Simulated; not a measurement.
BaBr2, 3R-MoS2 type at its r2SCAN+rVV10 geometry, run at 4 levels of theory. No spin polarisation and no zero-point or thermal motion; the cell was built from a prototype and may be hypothetical.

The LDA input:
```yaml
crystal:
  lattice:
    - [2.3164788987, 1.3374197157, 6.5140949885]
    - [-2.3164788987, 1.3374197157, 6.5140949885]
    - [0.0, -2.6748394314, 6.5140949885]
  atoms:
    - { symbol: Ba, position: [0.0003933204, 0.0003933204, 0.0003933204] }
    - { symbol: Br, position: [0.4264550049, 0.4264550049, 0.4264550049] }
    - { symbol: Br, position: [0.2398183413, 0.2398183413, 0.2398183413] }
kpoints:
  mp_grid: { grid: [6, 6, 6] }
  band_path:
    path:
      - [0.0, 0.0, 0.0]
      - [-0.5, -0.5, -0.5]
      - [-0.5, -0.1947685877, -0.8052314123]
      - [-0.1947685877, 0.1947685877, -0.5]
      - [0.0, 0.0, -0.5]
      - [0.0, 0.3473842938, -0.3473842938]
      - [-0.3473842938, 0.0, -0.6526157062]
      - [-0.5, 0.0, -0.5]
    npoints: 1
hamiltonian:
  xc: lda
scf:
  occupations: { method: fixed }
  n_extra_bands: 4
output:
  forces: true
  stress: true
  eigenvalues: true
  write_density: true
  write_potential: true
  elf: true
  volumetric_format: npy
```

Main results, then, where recorded, the levels near the gap in eV from the Fermi energy (columns number the bands from 0), one row a point of the path (Γ, T, H₂, H₀, L, S₀, S₂, F):
```
Crystal: 3 atoms, lattice volume = 121.088 Å³
Symmetry: 6 space group operations
Space group: R3m (ITA 160)
```
```
Basis set: ecut = 420 eV, 2337 PW (Γ), FFT grids on a1−a2, a2, −a2+a3
k-points: 32 of 216 (time reversal used)
SCF 1 converged in 7 iterations: F = -11173.312686 eV  dr2 = 5.38e-9
Free energy (F): -11173.312686 eV
Fermi energy:    2.582880 eV
--- Forces (eV/Å), atoms counted from 1 ---
  atom   1  Ba      0.00000      0.00000      0.00339
  atom   2  Br      0.00000      0.00000    -0.24030
  atom   3  Br      0.00000      0.00000      0.23693
--- Stress (GPa, compression-positive) ---
       -1.556375       0.000000       0.000000
        0.000000      -1.556375       0.000000
        0.000000       0.000000      -1.787417
  P = ⅓ Tr σ = -1.6334 GPa (-16.334 kbar)
```
```tsv
band_9	band_10	band_11	band_12	band_13	band_14
-1.164	-1.164	0.000	3.225	4.879	5.130
-1.126	-0.971	-0.971	4.074	4.445	4.964
-1.246	-1.066	-0.473	3.697	5.071	5.917
-1.246	-1.066	-0.473	3.697	5.071	5.917
-1.196	-0.852	-0.366	3.618	5.354	5.917
-1.389	-0.934	-0.506	3.708	5.069	6.017
-1.389	-0.934	-0.506	3.708	5.069	6.017
-1.239	-1.189	-0.660	3.462	5.274	5.910
```

With LDA the gap is 3.23 eV and direct, at Γ.

Q: In the first input these blocks are replaced (the band path and keys that only write files left aside):
```yaml
kpoints:
  mp_grid: { grid: [4, 4, 4] }
hamiltonian:
  xc: hse06
```
What comes out?

A:
```
Basis set: ecut = 420 eV, 2337 PW (Γ), FFT grids on a1−a3, a2−a3, a3
k-points: 13 of 64 (time reversal used)
SCF 1 stopped early in 3 iterations: F = -11522.093316 eV  dr2 = 6.98e-5
Exchange kernel: α = 0.2500, screened, ω = 0.2079 Å⁻¹, Wigner–Seitz truncation, v(0) = 1043.6631 eV·Å³, q-mesh 4×4×4
SCF 2 stopped early in 7 iterations: F = -11531.004173 eV  dr2 = 2.82e-7
hybrid outer 1: dexx = +5.588e-3 eV, tail = 1.64e-5 eV
SCF 3 converged in 5 iterations: F = -11531.004633 eV  dr2 = 3.35e-10
hybrid outer 2: dexx = +2.825e-7 eV, tail = 6.57e-9 eV, Δε = 4.91e-4 eV, ΔF = 3.67e-3 eV/Å
SCF 4 converged in 2 iterations: F = -11531.004633 eV  dr2 = 2.58e-11
hybrid outer 3: dexx = +1.278e-10 eV, tail = 6.05e-11 eV, Δε = 2.08e-5 eV, ΔF = 1.29e-5 eV/Å
Free energy (F): -11531.004633 eV
Fermi energy:    2.095942 eV
--- Forces (eV/Å), atoms counted from 1 ---
  atom   1  Ba      0.00000      0.00000    -0.00726
  atom   2  Br      0.00000      0.00000    -0.10235
  atom   3  Br      0.00000      0.00000      0.10960
--- Stress (GPa, compression-positive) ---
        0.682418       0.000000       0.000000
        0.000000       0.682418       0.000000
        0.000000       0.000000       0.482545
  P = ⅓ Tr σ = 0.6158 GPa (6.158 kbar)
```
```tsv
band_9	band_10	band_11	band_12	band_13	band_14
-1.219	-1.219	0.000	4.663	6.261	6.440
-1.141	-1.028	-1.028	5.480	5.805	6.268
-1.308	-1.119	-0.501	5.006	6.454	7.337
-1.308	-1.119	-0.501	5.006	6.454	7.337
-1.244	-0.914	-0.385	4.911	6.726	7.357
-1.458	-0.986	-0.532	5.018	6.454	7.439
-1.458	-0.986	-0.532	5.018	6.454	7.439
-1.315	-1.247	-0.689	4.751	6.661	7.358
```
HSE06 gives a direct gap of 4.66 eV at Γ. The mean pressure at these positions is +0.6 GPa, compression counted positive. (The program warns that its thresholds are loose for a hybrid's stress.)

Q: Another run on the same cell gave
```
Basis set: ecut = 420 eV, 2337 PW (Γ), FFT grids on a1−a3, a2−a3, a3
k-points: 13 of 64 (time reversal used)
SCF 1 stopped early in 3 iterations: F = -11522.091597 eV  dr2 = 7.14e-5
SCF 2 stopped early in 6 iterations: F = -11531.986115 eV  dr2 = 2.74e-6
hybrid outer 1: dexx = +1.728e-2 eV, tail = 6.14e-5 eV
SCF 3 converged in 5 iterations: F = -11531.987322 eV  dr2 = 3.99e-10
hybrid outer 2: dexx = +2.291e-6 eV, tail = 5.31e-8 eV, Δε = 8.60e-4 eV, ΔF = 4.21e-3 eV/Å
SCF 4 converged in 2 iterations: F = -11531.987323 eV  dr2 = 1.42e-10
hybrid outer 3: dexx = +1.280e-9 eV, tail = 3.71e-10 eV, Δε = 3.18e-5 eV, ΔF = 9.71e-5 eV/Å
Free energy (F): -11531.987323 eV
Fermi energy:    1.390278 eV
--- Forces (eV/Å), atoms counted from 1 ---
  atom   1  Ba      0.00000      0.00000    -0.00752
  atom   2  Br      0.00000      0.00000    -0.11770
  atom   3  Br      0.00000      0.00000      0.12521
--- Stress (GPa, compression-positive) ---
        0.613409       0.000000       0.000000
        0.000000       0.613409       0.000000
        0.000000       0.000000       0.355331
  P = ⅓ Tr σ = 0.5274 GPa (5.274 kbar)
```
```tsv
band_9	band_10	band_11	band_12	band_13	band_14
-1.254	-1.254	0.000	5.873	7.567	7.745
-1.186	-1.056	-1.056	6.712	7.086	7.567
-1.354	-1.158	-0.520	6.259	7.756	8.665
-1.354	-1.158	-0.520	6.259	7.756	8.665
-1.287	-0.943	-0.401	6.159	8.010	8.688
-1.509	-1.021	-0.552	6.272	7.757	8.774
-1.509	-1.021	-0.552	6.272	7.757	8.774
-1.358	-1.286	-0.717	5.995	7.952	8.686
```
Which level of theory and mesh gave it?

A: It is DDH-PBE0, judged by the exchange loop and the size of the gap (a near hybrid could fit too), on 4×4×4; the blocks that differ from the first input, but for the band path:
```yaml
crystal:
  host: atoms
kpoints:
  mp_grid: { grid: [4, 4, 4] }
hamiltonian:
  xc:
    exchange: pbe
    correlation: pbe
    exx: { coeff: inverse_dielectric }
```
With DDH-PBE0 the gap is 5.87 eV and direct, at Γ. The mean pressure at these positions is +0.5 GPa, compression counted positive. (The program warns that its thresholds are loose for a hybrid's stress.)

Q: In the first input these blocks are replaced (the band path and keys that only write files left aside):
```yaml
kpoints:
  mp_grid: { grid: [4, 4, 4] }
hamiltonian:
  xc: pbe0
```
What comes out?

A:
```
Basis set: ecut = 420 eV, 2337 PW (Γ), FFT grids on a1−a3, a2−a3, a3
k-points: 13 of 64 (time reversal used)
SCF 1 stopped early in 3 iterations: F = -11522.093664 eV  dr2 = 6.95e-5
SCF 2 stopped early in 6 iterations: F = -11529.784313 eV  dr2 = 7.94e-7
hybrid outer 1: dexx = +8.521e-3 eV, tail = 2.31e-5 eV
SCF 3 converged in 4 iterations: F = -11529.784895 eV  dr2 = 8.56e-10
hybrid outer 2: dexx = +5.848e-7 eV, tail = 1.44e-8 eV, Δε = 6.87e-4 eV, ΔF = 2.30e-3 eV/Å
Free energy (F): -11529.784895 eV
Fermi energy:    1.722330 eV
--- Forces (eV/Å), atoms counted from 1 ---
  atom   1  Ba      0.00000      0.00000    -0.00737
  atom   2  Br      0.00000      0.00000    -0.10048
  atom   3  Br      0.00000      0.00000      0.10786
--- Stress (GPa, compression-positive) ---
        0.680684       0.000000       0.000000
        0.000000       0.680684       0.000000
        0.000000       0.000000       0.476013
  P = ⅓ Tr σ = 0.6125 GPa (6.125 kbar)
```
```tsv
band_9	band_10	band_11	band_12	band_13	band_14
-1.234	-1.234	0.000	5.364	7.008	7.186
-1.164	-1.038	-1.038	6.198	6.542	7.011
-1.328	-1.137	-0.510	5.737	7.196	8.082
-1.328	-1.137	-0.510	5.737	7.196	8.082
-1.265	-0.925	-0.393	5.642	7.463	8.107
-1.480	-1.001	-0.542	5.749	7.197	8.187
-1.480	-1.001	-0.542	5.749	7.197	8.187
-1.332	-1.265	-0.702	5.479	7.397	8.108
```
The PBE0 gap is direct at Γ: 5.36 eV. With the atoms held, the mean pressure is +0.6 GPa (compression positive). The stress of a hybrid is loosely converged here.

The hybrids run on coarser meshes, which limits their stresses and small splittings of levels.

Totals of different functionals can't be compared.

Spin-orbit coupling is left out.

Time and hardware: 8 timed runs behind this (inputs of 3 atoms) needed 8.7 s to 6.9 min of wall time each (median 2.1 min), on 2 threads of Intel Xeon at 2.5 GHz (Skylake/Cascade Lake). For example: LDA single point, 8.7 s; PBE band structure, 19 s; r2SCAN+rVV10 relaxation, 2.5 min; PBE0 single point, 4.6 min; HSE06 single point, 6.9 min. Launch command: `dft run input.yaml --threads 2 --pin off --max-ram 2211MiB --backend cpu --events-out ev --progress --plain --runs-dir out`. The times give a sense of scale, and aren't a controlled comparison. The machines were shared, so the times are rough. The program was a development build.
